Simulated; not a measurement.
## Al₃Sb₂P (ordering on zincblende) by several functionals

All numbers come from an electronic-structure code. The calculation is non-magnetic, and the structure need not be a phase that has been made.

Structure: Al₃Sb₂P as one 6-atom ordering (P3m1) on the zincblende lattice, at its r2SCAN minimum. Space group P3m1 (No. 156), trigonal; conventional cell a = 4.203 Å, c = 10.319 Å, 26.31 Å³ an atom. P has 4 Al at 2.38–2.52 Å; Sb has 4 Al at 2.61–2.66 Å; Sb has 4 Al at 2.62–2.66 Å; Al has 3 P at 2.52 Å and 1 Sb at 2.66 Å; Al has 4 Sb at 2.61–2.66 Å; Al has 1 P at 2.38 Å and 3 Sb at 2.62 Å.

```cif
data_structure
_symmetry_space_group_name_H-M 'P3m1'
_symmetry_Int_Tables_number 156
_cell_length_a 4.2027
_cell_length_b 4.2027
_cell_length_c 10.3194
_cell_angle_alpha 90.000
_cell_angle_beta 90.000
_cell_angle_gamma 120.000
_cell_volume 157.85
loop_
_atom_site_label
_atom_site_type_symbol
_atom_site_symmetry_multiplicity
_atom_site_Wyckoff_symbol
_atom_site_fract_x
_atom_site_fract_y
_atom_site_fract_z
_atom_site_occupancy
P1 P 1 a 0.00000 0.00000 0.00043 1
Sb1 Sb 1 b 0.33333 0.66667 0.32278 1
Sb2 Sb 1 c 0.66667 0.33333 0.67477 1
Al1 Al 1 b 0.33333 0.66667 0.06465 1
Al2 Al 1 c 0.66667 0.33333 0.41725 1
Al3 Al 1 a 0.00000 0.00000 0.77012 1
```

Relaxed lattice by functional, symmetry kept:

| functional | k mesh | a (Å) | c (Å) | volume (Å³/atom) |
| --- | --- | --- | --- | --- |
| PBE | 6×6×2 | 4.232 | 10.387 | 26.85 |
| r2SCAN | 6×6×2 | 4.203 | 10.319 | 26.31 |

On this one geometry the levels give:
```
  level   k mesh  gap (eV)    kind  edges  least direct gap (eV)       rough cost
    PBE  12×12×4      0.36  direct      Γ                   0.36  50 core-seconds
PBE+SOC  12×12×4      0.16  direct      Γ                   0.16   4 core-minutes
 r2SCAN  12×12×4      0.76  direct      Γ                   0.76  60 core-seconds
  HSE06    6×6×2      0.99  direct      Γ                   0.99   6 core-minutes
   PBE0    6×6×2      1.62  direct      Γ                   1.62   5 core-minutes
```
PBE, PBE+SOC: smearing of 0.02 eV; the others have fixed occupations.
Wave cutoffs: 420 eV, 500 eV (r2SCAN).
Costs come from shared machines and give only the order; PBE's includes the band path. The runs had 4 threads of Arm Neoverse V2, with other jobs on the host.

The HSE06 gap is direct at Γ: 0.99 eV. Spin-orbit coupling changes the PBE gap by -0.20 eV, to 0.16 eV.

r2SCAN covers 62 % of the step from PBE to HSE06, while HSE06 needs about 5 times r2SCAN's cost (on a coarser mesh). For gaps to 0.1 eV, spin-orbit coupling (up to 0.20 eV here) has to be included. Among these functionals the gap stays direct.

r2SCAN (ground state on 6×6×2): The clamped-ion dielectric constant comes out as 9.35 along x and y, 9.41 along z. Born charges, averaged over directions: P -2.49, Sb -1.78, Al +1.75 to +2.38 e.

Only the levels marked +SOC include spin-orbit coupling.

The meshes of the hybrids are coarse, so their gaps aren't converged to the digits shown.
